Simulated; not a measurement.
**Structure search for LuHf2O2**

Method: DFT PBE, scalar-relativistic, plane waves, PAW. All cells share a 420 eV cutoff and Γ-centred k meshes spaced at most about 0.3 Å⁻¹ (about 0.25 or finer for metals, 2π included). No spin polarisation.

Energies over the elements count from the elements' standard structures at the same level (O₂ as a molecule), with no fitted energy shifts.

Temperature and zero-point effects are left out. Only the structures computed here compete, so a lower one can exist. These runs have no spin–orbit coupling, which can matter for Hf. In Cmmm at 18.4 Å³/atom, P-3m1, P4/mmm at 18.5 Å³/atom, Cmmm at 17.5 Å³/atom, P6/mmm and others an odd number of electrons in the primitive cell allows no gap without spin; a larger cell or a magnetic state could open one. A magnetic state wasn't ruled out in cells without spin, among them Cmmm at 18.4 Å³/atom, P-3m1, P4/mmm at 18.5 Å³/atom, Cmmm at 17.5 Å³/atom, P6/mmm and others.

Invented guesses were relaxed alike, and ends that match in structure were merged. ΔE counts from the first row. Coordination counts O atoms around Hf and Lu (those within 1.25 times the shortest such distance or 1.15 times the sum of covalent radii; a plus sign parts nearer from farther groups; the shortest distance is added where it is long for a bond). The ends were matched against large subsets of the Crystallography Open Database and the Materials Project, so a missing match doesn't prove that a structure is unreported.

| # | reached from | type and space group | atoms | Å³/atom | coordination | ΔE (meV/atom) | gap on mesh (eV) | in databases |
| --- | --- | --- | --- | --- | --- | --- | --- | --- |
| 1 | random cell | Cmmm (No. 65) | 5 | 18.4 | Lu 4, Hf 2 | 0 | 0.00 | no match |
| 2 | YbMg2Bi2 type (P-3m1) | P-3m1 (No. 164) | 5 | 18.0 | Lu 6 from 4.1 Å, Hf 3+1 | 79 | 0.00 | no match |
| 3 | BaP2Pd2 type (P4/mmm) | P4/mmm (No. 123) | 5 | 18.5 | Lu 8 from 4.3 Å, Hf 4 | 331 | 0.00 | no match |
| 4 | CdN2Cl2 type (Cmmm) | Cmmm (No. 65) | 5 | 17.5 | Lu 2, Hf 4 | 393 | 0.00 | no match |
| 5 | random cell | P6/mmm (No. 191) | 5 | 23.0 | Lu 12 from 3.9 Å, Hf 2 | 638 | 0.00 | no match |
| 6 | random cell | P4/mmm (No. 123) | 5 | 23.7 | Lu 2, Hf 8 from 3.4 Å | 2591 | 0.00 | no match |

The lowest: Space group Cmmm (No. 65), orthorhombic, a = 5.524 Å, b = 10.314 Å, c = 3.222 Å. Around Lu lie 4 O at 2.21 Å, 2 Lu at 3.22 Å, 8 Hf at 3.61 Å and 4 Hf at 3.84 Å; Hf is surrounded by 2 O at 2.08 Å, 5 Hf at 3.22–3.35 Å, 4 Lu at 3.61 Å, 6 O at 3.80–3.84 Å and 2 Lu at 3.84 Å; O has 2 Hf at 2.08 Å, 2 Lu at 2.21 Å and 1 O at 2.49 Å. Its energy over the elements is −1.81 eV/atom. A negative formation energy is needed for stability but isn't enough: competing phases decide. An observed structure of this formula, if there is one, may be missing.

```cif
data_structure
_symmetry_space_group_name_H-M 'Cmmm'
_symmetry_Int_Tables_number 65
_cell_length_a 5.5235
_cell_length_b 10.3142
_cell_length_c 3.2219
_cell_angle_alpha 90.000
_cell_angle_beta 90.000
_cell_angle_gamma 90.000
_cell_volume 183.55
loop_
_atom_site_label
_atom_site_type_symbol
_atom_site_symmetry_multiplicity
_atom_site_Wyckoff_symbol
_atom_site_fract_x
_atom_site_fract_y
_atom_site_fract_z
_atom_site_occupancy
Lu1 Lu 2 b 0.50000 0.00000 0.00000 1
Hf1 Hf 4 j 0.00000 0.16222 0.50000 1
O1 O 4 h 0.77491 0.00000 0.50000 1
```

The second: Space group P-3m1 (No. 164), trigonal, a = 3.418 Å, c = 8.895 Å. Around Lu lie 6 Lu at 3.42 Å and 6 Hf at 3.45 Å; Hf has 3 O at 2.11 Å, 1 O at 2.48 Å, 6 Hf at 3.42 Å and 3 Lu at 3.45 Å; O is surrounded by 3 Hf at 2.11 Å, 1 Hf at 2.48 Å and 3 O at 2.62 Å. Counting O atoms around Hf and Lu, the first has Lu 4, Hf 2 and the second has Lu 6 from 4.1 Å, Hf 3+1. Cells relaxed within their symmetry can be saddle points.

```
Lu Hf O
1.0
     3.41771    0.00000    0.00000
    -1.70886    2.95983    0.00000
     0.00000    0.00000    8.89485
Lu Hf O
1 2 2
Cartesian
  0.0000 0.0000 0.0000
  1.7089 0.9866 6.0636
  0.0000 1.9732 2.8313
  1.7089 0.9866 3.5873
  0.0000 1.9732 5.3076
```

Some structure types and database cells were kept out of the candidates from the start, so a known form may be missing.
